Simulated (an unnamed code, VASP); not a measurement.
## Two plane-wave programs on Pb

```
CELL_PARAMETERS angstrom
5.55485 0.00000 0.00000
-2.77743 4.81064 0.00000
0.00000 0.00000 3.40512
ATOMIC_POSITIONS crystal
Pb 0.00000 0.00000 0.00000
Pb 0.33333 0.66667 0.50000
Pb 0.66667 0.33333 0.50000
```

The cell was built by a generator and needn't be a form met in nature.

Alike in both runs: task relaxation of cell and atoms; functional PBEsol; k mesh 7 × 7 × 9; occupations fermi-dirac, width 0.1 eV; no spin polarisation.

```csv
,VASP,unnamed code
version,VASP 6.6.1,unnamed code
potentials or method,"VASP PAW PBE potentials, release 64 (Pb_d)","plane waves (420 eV) with PAW, scalar-relativistic"
plane-wave cutoff (eV),600,420
valence electrons in the cell,42,42
```

```csv
,VASP,unnamed code,unnamed code less VASP
relaxed volume (Å³/atom),30.18,30.17,-0.011
relaxed cell length with the largest relative difference (Å),3.377,3.379,+0.0014
```

The unnamed code warned: «pseudo_functional_mismatch».

Caveats: the PAW data sets were made with another functional, which shifts forces and pressure a little (VASP). Spin-orbit coupling is left out, which matters for the levels of Pb.

Time and hardware:

|  | VASP | unnamed code |
| --- | --- | --- |
| wall time | not given | 12 s |
| run on | 1 core | 2 threads |
| processor | Intel Xeon 6975P-C | Arm Neoverse V1 |
| launch command | `mpirun -np 1 vasp_std > vasp.out` | not recorded |

Each run was timed once on a shared host, so it is rough. The unnamed code's time covers its whole relaxation, of 4 steps. The unnamed code was a development build.
